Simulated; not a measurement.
The elements of this relaxed trial crystal are hidden behind letters.

```
lattice vectors (Å)
   3.5498    0.0000    0.0000
   0.0000    3.5498    0.0000
   0.0000    0.0000    6.6458
fractional positions
X 0.5000 0.0000 0.8145
X 0.0000 0.5000 0.1855
Z 0.5000 0.5000 0.6541
Z 0.5000 0.5000 0.3459
Z 0.0000 0.0000 0.0000
```

All numbers below come from an electronic-structure code, DFT PBE, scalar-relativistic, plane waves, PAW. Plane waves to 420 eV, a 10×10×6 mesh through Γ for the 5-atom cell and 0.01 eV Gaussian smearing; no spin polarisation.

| Quantity | Value |
| --- | --- |
| Space group | P-4m2 (No. 115) |
| Conventional cell | a = 3.550 Å, c = 6.646 Å |
| Volume per atom | 16.75 Å³ |
| Density | 2.26 g/cm³ |
| Energy over the elements | −0.615 eV/atom |
| Gap on the 10×10×6 mesh of the 5-atom cell | 0.24 eV |

Energies are uncorrected and count from the elements' standard states at the same level.

Task: X is an s-block element of period 2 and Z is a p-block element of period 3. Which elements are they?

Result: X = Be, Z = S, so the formula is Be2S3. Density times volume gives a mean mass of 2.26 × 16.75/1.6605 = 22.8 u per atom, and this set has 22.8 u. Among the elements that the hints allow, noble gases aside, only these give it. Around Be lie 4 S at 2.07–2.16 Å; around S on a site of symmetry 2mm lie 1 S at 2.05 Å and 2 Be at 2.07 Å; S on a site of symmetry -4m2 is surrounded by 4 Be at 2.16 Å.

Kohn–Sham gaps at this level usually fall short of measured ones. A later test with randomly moved atoms led to a structure 33 meV/atom lower, so this end is a saddle point or a shallow minimum. Another cell of the same search, in C2, lies 34 meV/atom lower, so this cell isn't the stable form at this level. Small gaps are read on the mesh alone, and bands can cross between its points.

Run times: 3 of the runs behind this (PBE cell relaxation; inputs of 5 atoms) needed 7.8 to 34 s of wall time each, on one thread of Intel Xeon Platinum 8488C (Sapphire Rapids). Launch command: `dft run input.yaml --threads 1 --pin off --max-ram 2560MiB --backend cpu --events-out ev --progress --plain --runs-dir out`. The hosts were shared, so the times are rough. The program was a development build.
